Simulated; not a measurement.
# MgCN2: the cost of one run

Computed with an electronic-structure code (DFT PBEsol, scalar-relativistic, plane waves, PAW, unless a step's input says otherwise).

1 further run of the same task is left out (set aside as unsound or not needed).

## Step 1: The starting structure

Symmetry: R-3m, No. 166, trigonal system. The conventional cell has a = 3.260 Å, b = 3.260 Å, c = 14.147 Å, α = 90.00°, β = 90.00°, γ = 120.00°. Mg (site symmetry -3m) is surrounded by 6 N at 2.20 Å. C (site symmetry -3m) has 2 N at 1.23 Å as nearest neighbours. Around N (site symmetry 3m) lie 1 C at 1.23 Å.

As a file:

```xyz
4
Lattice="1.6300 0.9411 4.7157 -1.6300 0.9411 4.7157 0.0000 -1.8822 4.7157" Properties=species:S:1:pos:R:3 pbc="T T T"
Mg    0.0000    0.0000    0.0000
C     0.0000    0.0000    7.0735
N     0.0000    0.0000    5.8484
N     0.0000    0.0000    8.2986
```

The structure comes from the Materials Project (structure only).

## Step 2: Functional and cell changed: PBE

The change: strain xx, yy, zz, yz, xz, xy = +1.9, +1.9, +1.9, +0.0, +0.0, +0.0 %.

The input, input.yaml:

```yaml
crystal:
  lattice:
    - [1.6608361217, 0.9588841819, 4.804755303]
    - [-1.6608361217, 0.9588841819, 4.804755303]
    - [0.0, -1.9177683639, 4.804755303]
  atoms:
    - { symbol: Mg, position: [0.0, 0.0, 0.0] }
    - { symbol: C, position: [0.5, 0.5, 0.5] }
    - { symbol: "N", position: [0.41340268, 0.41340268, 0.41340268] }
    - { symbol: "N", position: [0.58659732, 0.58659732, 0.58659732] }
basis:
  ecutwfc: 420
kpoints:
  mp_grid: { grid: [9, 9, 9] }
hamiltonian:
  xc: pbe
scf:
  occupations: { method: gaussian, width: 0.02 }
output:
  forces: true
  stress: true
  eigenvalues: true
  populations: true
```

Launch:

```console
$ dft run input.yaml --threads 1 --pin off --max-ram 1331MiB --backend cpu --events-out ev --progress --plain --runs-dir out
```

What time and memory should one allow on 1 thread of an Arm CPU, shared host?

About 7.1 s, with a peak of 0.36 GiB.
